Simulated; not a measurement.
input.yaml

```yaml
crystal:
  lattice:
    - [2.7735842514, 0.0, 0.0]
    - [0.0, 2.7735842514, 0.0]
    - [0.0, 0.0, 2.7735842514]
  atoms:
    - { symbol: Hg, position: [0.0, 0.0, 0.0] }
hamiltonian:
  xc: lda
  pseudopotentials:
    kind: paw
    paw:
      Hg: "pseudopotentials/Hg.paw"
basis:
  ecutwfc: 420
  fft_grid_basis: typed
kpoints:
  mp_grid: { grid: [18, 18, 18], shift: [0, 0, 0] }
magnetization:
  spin_polarized: false
scf:
  occupations: { method: fermi_dirac, width: 0.1 }
output:
  stress: true
  write_density: true
  write_potential: true
  elf: true
  volumetric_format: npy
```

Output

```
Warning: the record states the generating functional pbe (its physics header spells it `PBE`), which answers neither for hamiltonian.xc's functional nor for the lda family's — results may be inconsistent (PPs are generated against a specific XC)
Engine: dft, aarch64-unknown-linux-gnu
Pseudopotentials: kind: paw
Pseudopotential: Hg, paw, valence charge 20, recommended cutoff 420 eV (normal) 
Functional definition: SPW92
  exchange = slater_x
  correlation = pw_c
Crystal: 1 atoms, lattice volume = 21.337 Å³
Basis set: ecut = 420 eV, 437 PW (Γ)
Bands: 14, of which v1, the nominal top of the filled ones, is band 10 counted from 1 (9 counted from 0)
Symmetry: 48 space group operations
Space group: Pm-3m (ITA 221), of the structure as read, at distance tolerance 2.8e-5 Å
k-points: 220 of 5832
Non-local potential: Hg, projectors of the file, l = 0: 3, l = 1: 2, l = 2: 2, l = 3: 1
PAW form: soft (Blöchl's): semilocal exchange-correlation on the pseudo side does not see the compensation charge
PAW frozen core: Hg, regenerated for the run's functional, and the local potential with it (the file was generated under x = pbe(κ = 0.804, μ = 0.2195149727645171), c = pbe(β = 0.06672455060314922))
PAW one-centre angular grid: Hg, 590 points (default); XC on 64 Gauss nodes
Initial density: superposition of atomic densities (neutral atoms: chi_scale 0, normalization atom), corrected by the library's trained network
Initial wavefunctions: pseudopotential atomic-orbital guess
Functional: x = slater, c = lda
SCF iter   1: F=—  HF=-13522.354049 eV  |F-HF|=—  |Δ(HF+E_count)|=         —  Δρ=4.69e-3  dr2=2.05e-3  ethr=1.77e-3  ⟨swp⟩=5.0  Hψ=15715  notcnv=0
SCF iter   2: F=—  HF=-13522.354036 eV  |F-HF|=—  |Δ(HF+E_count)|=   1.34e-5  Δρ=2.49e-3  dr2=5.23e-4  ethr=1.02e-5  ⟨swp⟩=2.3  Hψ=5876  notcnv=0
SCF iter   3: F=—  HF=-13522.353934 eV  |F-HF|=—  |Δ(HF+E_count)|=   1.02e-4  Δρ=4.63e-4  dr2=3.76e-5  ethr=2.62e-6  ⟨swp⟩=1.0  Hψ=3072  notcnv=0
SCF iter   4: F=—  HF=-13522.353920 eV  |F-HF|=—  |Δ(HF+E_count)|=   1.36e-5  Δρ=8.00e-5  dr2=8.42e-7  ethr=1.88e-7  ⟨swp⟩=2.1  Hψ=4450  notcnv=0
iter 5 did not close the SCF: its close was put off for the readings that it lacked (scf_convergence_deferred on its scf_iter line)
SCF iter   5: F=-13522.353921 eV  HF=-13522.353921 eV  |F-HF|=7.99e-10  |Δ(HF+E_count)|=   2.00e-7  Δρ=9.69e-6  dr2=1.78e-8  ethr=4.21e-9  ⟨swp⟩=2.4  Hψ=5104  notcnv=0
SCF iter   6: F=-13522.353921 eV  HF=-13522.353921 eV  |F-HF|=1.44e-10  |Δ(HF+E_count)|=   4.83e-9  Δρ=1.23e-6  dr2=2.21e-10  ethr=8.92e-11  ⟨swp⟩=4.3  Hψ=15471  notcnv=0
SCF 1 converged in 6 iterations: F = -13522.353921 eV  dr2 = 2.21e-10
SCF converged after 6 iterations
Free energy (F): -13522.353921 eV
Harris-Foulkes:  -13522.353921 eV  (|F-HF|=1.44e-10)
Internal energy: -13522.344724 eV  (E = F + TS)
E sigma→0 (E₀):  -13522.349322 eV
Entropy (-TS):   -0.009197 eV (-9.197 meV/atom)
Fermi energy:    16.754190 eV
--- Per-component energies (eV) ---
  E_band       = -361.846482
  E_kinetic    = 607.019486
  E_local      = -2438.794568  (includes V_loc(G=0)·N_el)
  E_nonlocal   = 79.342520
  E_hartree    = 1051.169200
  E_xc         = -220.609206
  E_vxc        = -264.148383  (∫ρ·V_xc dr)
  E_paw        = -9654.963855  (= ΣΔE_a)
  E_vpaw       = -447.603855  (= ΣTr[D̂ρ^β])
  E_aug_tail   = 0.000824  (compensation charges beyond the density's cutoff)
  E_ewald      = -2946.085218
  E_core_change = 0.576093  (= ΣΔE_core)
  E_smearing   = -0.009197  (= −TS)
  E_closure    = -0.000000  (closes the sum)
  Σ components = -13522.353921   (vs F -13522.353921, Δ=0.00e0)
--- Stress (GPa, compression-positive) ---
       10.320831       0.000000      -0.000000
        0.000000      10.320831       0.000000
        0.000000       0.000000      10.320831
  P = ⅓ Tr σ = 10.3208 GPa (103.208 kbar)
--- Band table (eV; the first three rows and the last of 220) ---
  k-point 0: bands = ["-98.8192", "-47.0533", "-47.0533", "-47.0533", "6.4531", "7.4237", "7.4237", "10.7344", "10.7344", "10.7344", "27.7041", "27.7041", "27.7041", "32.3843"]
  k-point 1: bands = ["-98.8191", "-47.0572", "-47.0530", "-47.0530", "6.5241", "7.4322", "7.4756", "10.6981", "10.6981", "10.7374", "27.0142", "27.8133", "27.8133", "32.7485"]
  k-point 2: bands = ["-98.8186", "-47.0685", "-47.0521", "-47.0521", "6.7142", "7.4568", "7.6504", "10.5951", "10.5951", "10.7459", "25.5456", "28.1327", "28.1327", "33.1205"]
  k-point 219: bands = ["-98.8050", "-47.1596", "-47.1596", "-47.1596", "8.1465", "8.1465", "8.1465", "11.7206", "11.7206", "22.0150", "22.0150", "22.0150", "24.2932", "24.9398"]
```

Cost: the run behind this took 2.4 s of wall time on 2 threads (processor not recorded). The program was a development build.
